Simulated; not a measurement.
Computed with DFT PBE, scalar-relativistic, plane waves, PAW. Settings: cutoff 420 eV, Γ-centred meshes spaced at most about 0.3 Å⁻¹, and about 0.25 Å⁻¹ or finer for metals (2π included), Gaussian smearing. Spin is collinear.

Each guess is relaxed in cell and atoms at zero pressure, on a coarse mesh first where it starts far from rest and then on a converged one. The steps can't lower the symmetry of the start, but it can rise. Energies are static (0 K, no zero-point motion).

Two unrelaxed guesses for Al4CoNi3:

A. (collinear spin from parallel moments)

```xyz
8
Lattice="2.9538 0.0000 0.0000 0.0000 2.9538 0.0000 0.0000 0.0000 11.8152" Properties=species:S:1:pos:R:3 pbc="T T T"
Al    0.0000    0.0000    7.3845
Al    0.0000    0.0000   10.3383
Al    0.0000    0.0000    1.4769
Al    0.0000    0.0000    4.4307
Co    1.4769    1.4769    5.9076
Ni    1.4769    1.4769    8.8614
Ni    1.4769    1.4769    0.0000
Ni    1.4769    1.4769    2.9538
```

B. (collinear spin from parallel moments)

```xyz
8
Lattice="4.1773 0.0000 0.0000 0.0000 4.1773 0.0000 0.0000 0.0000 5.9076" Properties=species:S:1:pos:R:3 pbc="T T T"
Al    0.0000    2.0887    4.4307
Al    0.0000    2.0887    1.4769
Al    2.0887    0.0000    4.4307
Al    2.0887    0.0000    1.4769
Co    2.0887    2.0887    2.9538
Ni    0.0000    0.0000    0.0000
Ni    0.0000    0.0000    2.9538
Ni    2.0887    2.0887    0.0000
```

Task: Which guess leads to the lower structure, and by how much?

Result: A ends lower, by 10 meV/atom. A: P4/mmm at 12.9 Å³/atom → P4/mmm at 12.0 Å³/atom; B: P4/mmm at 12.9 Å³/atom → P4/mmm at 12.0 Å³/atom. Counting all near atoms (those within 1.25 times the shortest distance at each site; a plus sign parts nearer from farther groups), the end of A and the end of B both have Al 8+6, Co 8+6, Ni 8+6. End of A. Conventional cell: a = 2.877 Å, c = 11.590 Å. Al on its first site has 4 Co at 2.48 Å, 4 Ni at 2.50 Å and 6 Al at 2.83–2.92 Å; around Ni on a site of symmetry 4mm lie 8 Al at 2.50–2.51 Å, 1 Co at 2.87 Å and 5 Ni at 2.88–2.92 Å; Co is surrounded by 8 Al at 2.48 Å, 2 Ni at 2.87 Å and 4 Co at 2.88 Å; 2 more sites not described. End of B. Conventional cell: a = 4.083 Å, c = 5.767 Å. Al is surrounded by 2 Co at 2.49 Å, 6 Ni at 2.49–2.50 Å and 6 Al at 2.87–2.90 Å; Ni on its first site is surrounded by 8 Al at 2.50 Å and 6 Ni at 2.88–2.89 Å; around Co lie 8 Al at 2.49 Å and 6 Ni at 2.88–2.89 Å; 2 more sites not described.

Ends held by symmetry can be saddle points. For metals, differences of a few meV/atom aren't resolved. Another magnetic order may lie lower.
